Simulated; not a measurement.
input.yaml

```yaml
crystal:
  lattice:
    - [3.9534579885, 0.0, 0.0]
    - [-1.9767289943, 3.4237950508, 0.0]
    - [0.0, 0.0, 5.1205317866]
  atoms:
    - { symbol: Se, position: [0.2543546533, 1.0, 0.3333333333] }
    - { symbol: Se, position: [1.0, 0.2543546533, 0.6666666667] }
    - { symbol: Se, position: [0.7456453467, 0.7456453467, 1.0] }
hamiltonian:
  xc: lda
  pseudopotentials:
    kind: paw
    paw:
      Se: "pseudopotentials/Se.paw"
basis:
  ecutwfc: 420
  fft_grid_basis: typed
kpoints:
  mp_grid: { grid: [3, 3, 2], shift: [0, 0, 0] }
magnetization:
  spin_polarized: false
scf:
  occupations: { method: fermi_dirac, width: 0.05 }
  lower_state_search: "off"
output:
  stress: true
  write_density: true
  write_potential: true
  elf: true
  volumetric_format: npy
```

Output

```
Warning: the record states the generating functional pbe (its physics header spells it `PBE`), which answers neither for hamiltonian.xc's functional nor for the lda family's — results may be inconsistent (PPs are generated against a specific XC)
Engine: dft, x86_64-unknown-linux-gnu
Pseudopotentials: kind: paw
Pseudopotential: Se, paw, valence charge 16, recommended cutoff 420 eV (normal) 
Functional definition: SPW92
  exchange = slater_x
  correlation = pw_c
Crystal: 3 atoms, lattice volume = 69.311 Å³
Basis set: ecut = 420 eV, 1385 PW (Γ)
Bands: 29, of which v1, the nominal top of the filled ones, is band 24 counted from 1 (23 counted from 0)
Symmetry: 6 space group operations
Space group: P3121 (ITA 152), of the structure as read, at distance tolerance 4.1e-5 Å
k-points: 6 of 18 (time reversal used)
Non-local potential: Se, projectors of the file, l = 0: 2, l = 1: 2, l = 2: 3, l = 3: 1
PAW form: soft (Blöchl's): semilocal exchange-correlation on the pseudo side does not see the compensation charge
PAW frozen core: Se, regenerated for the run's functional, and the local potential with it (the file was generated under x = pbe(κ = 0.804, μ = 0.2195149727645171), c = pbe(β = 0.06672455060314922))
PAW one-centre angular grid: Se, 590 points (default); XC on 64 Gauss nodes
Initial density: superposition of atomic densities (neutral atoms: chi_scale 0, normalization atom), corrected by the library's trained network
Initial wavefunctions: pseudopotential atomic-orbital guess
Functional: x = slater, c = lda
SCF iter   1: F=—  HF=-16149.618606 eV  |F-HF|=—  |Δ(HF+E_count)|=         —  Δρ=5.35e-3  dr2=9.90e-3  ethr=1.77e-3  ⟨swp⟩=6.2  Hψ=733  notcnv=0
SCF iter   2: F=—  HF=-16149.615326 eV  |F-HF|=—  |Δ(HF+E_count)|=   3.28e-3  Δρ=9.66e-4  dr2=6.89e-4  ethr=2.06e-5  ⟨swp⟩=2.2  Hψ=317  notcnv=0  defer=2
SCF iter   3: F=—  HF=-16149.615011 eV  |F-HF|=—  |Δ(HF+E_count)|=   3.16e-4  Δρ=1.92e-4  dr2=3.62e-5  ethr=1.44e-6  ⟨swp⟩=2.3  Hψ=284  notcnv=0  defer=2
SCF iter   4: F=—  HF=-16149.615000 eV  |F-HF|=—  |Δ(HF+E_count)|=   1.05e-5  Δρ=6.26e-5  dr2=3.47e-6  ethr=7.53e-8  ⟨swp⟩=2.7  Hψ=317  notcnv=0  defer=2
iter 5 did not close the SCF: its close was put off for the readings that it lacked (scf_convergence_deferred on its scf_iter line)
SCF iter   5: F=-16149.614999 eV  HF=-16149.614999 eV  |F-HF|=2.89e-8  |Δ(HF+E_count)|=   1.17e-6  Δρ=9.49e-6  dr2=5.31e-8  ethr=7.23e-9  ⟨swp⟩=2.0  Hψ=217  notcnv=0  defer=2
SCF iter   6: F=-16149.614999 eV  HF=-16149.614999 eV  |F-HF|=1.17e-9  |Δ(HF+E_count)|=   9.40e-9  Δρ=1.44e-6  dr2=1.66e-9  ethr=1.11e-10  ⟨swp⟩=6.3  Hψ=1109  notcnv=0
SCF 1 converged in 6 iterations: F = -16149.614999 eV  dr2 = 1.66e-9
SCF converged after 6 iterations
Free energy (F): -16149.614999 eV
Harris-Foulkes:  -16149.614999 eV  (|F-HF|=1.17e-9)
Internal energy: -16149.608026 eV  (E = F + TS)
E sigma→0 (E₀):  -16149.611513 eV
Entropy (-TS):   -0.006973 eV (-2.324 meV/atom)
Fermi energy:    9.221229 eV
--- Per-component energies (eV) ---
  E_band       = -1141.488887
  E_kinetic    = 354.769628
  E_local      = -6999.434111  (includes V_loc(G=0)·N_el)
  E_nonlocal   = -1763.130497
  E_hartree    = 3462.503497
  E_xc         = -310.205067
  E_vxc        = -294.621643  (∫ρ·V_xc dr)
  E_paw        = -5483.013298  (= ΣΔE_a)
  E_vpaw       = 635.921070  (= ΣTr[D̂ρ^β])
  E_aug_tail   = -0.001775  (compensation charges beyond the density's cutoff)
  E_ewald      = -5417.748491
  E_core_change = 6.652087  (= ΣΔE_core)
  E_smearing   = -0.006973  (= −TS)
  E_closure    = -0.000000  (closes the sum)
  Σ components = -16149.614999   (vs F -16149.614999, Δ=0.00e0)
--- Stress (GPa, compression-positive) ---
        0.875169       0.000000      -0.000000
       -0.000000       0.875169      -0.000000
       -0.000000      -0.000000      -0.574595
  P = ⅓ Tr σ = 0.3919 GPa (3.919 kbar)
--- Band table (eV; the first three rows and the last of 6) ---
  k-point 0: bands = ["-39.6196", "-39.6196", "-39.5903", "-39.5874", "-39.5874", "-39.5490", "-39.4280", "-39.4240", "-39.4240", "-39.3900", "-39.3900", "-39.3892", "-39.3569", "-39.3406", "-39.3406", "-7.3159", "-3.1270", "-3.1270", "5.2904", "5.6076", "5.6076", "7.0924", "7.0924", "8.3865", "10.3846", "10.3846", "11.0573", "15.2625", "15.2625"]
  k-point 1: bands = ["-39.6341", "-39.5963", "-39.5963", "-39.5929", "-39.5672", "-39.5672", "-39.4272", "-39.4272", "-39.4214", "-39.3911", "-39.3892", "-39.3892", "-39.3496", "-39.3496", "-39.3381", "-6.1805", "-6.1805", "-0.5004", "4.2450", "5.8722", "5.8722", "7.5600", "7.7204", "7.7204", "9.8055", "9.8083", "9.8083", "14.3511", "15.8957"]
  k-point 2: bands = ["-39.6191", "-39.6187", "-39.5904", "-39.5873", "-39.5870", "-39.5494", "-39.4288", "-39.4237", "-39.4234", "-39.3911", "-39.3903", "-39.3878", "-39.3608", "-39.3402", "-39.3377", "-6.5691", "-3.5766", "-2.9341", "3.2672", "4.0879", "4.8792", "6.3223", "7.6843", "8.1011", "10.3131", "10.5249", "12.3730", "13.4969", "16.3208"]
  k-point 5: bands = ["-39.6337", "-39.5958", "-39.5958", "-39.5920", "-39.5673", "-39.5673", "-39.4276", "-39.4276", "-39.4206", "-39.3927", "-39.3883", "-39.3883", "-39.3530", "-39.3530", "-39.3324", "-5.1679", "-5.1679", "-2.5804", "2.8095", "3.1502", "3.1502", "7.8110", "9.0638", "9.0638", "9.3418", "11.0364", "11.0364", "16.2160", "17.3852"]
```

Command:

```sh
dft run input.yaml --threads 2 --pin off --max-ram 5120MiB --backend cpu --events-out ev --progress --plain --runs-dir out
```

On 2 threads of Intel(R) Xeon(R) Platinum 8488C (Sapphire Rapids) (shared host) this took about 0.69 s of wall time and 0.97 s of CPU time, with 0.35 GiB at the peak.
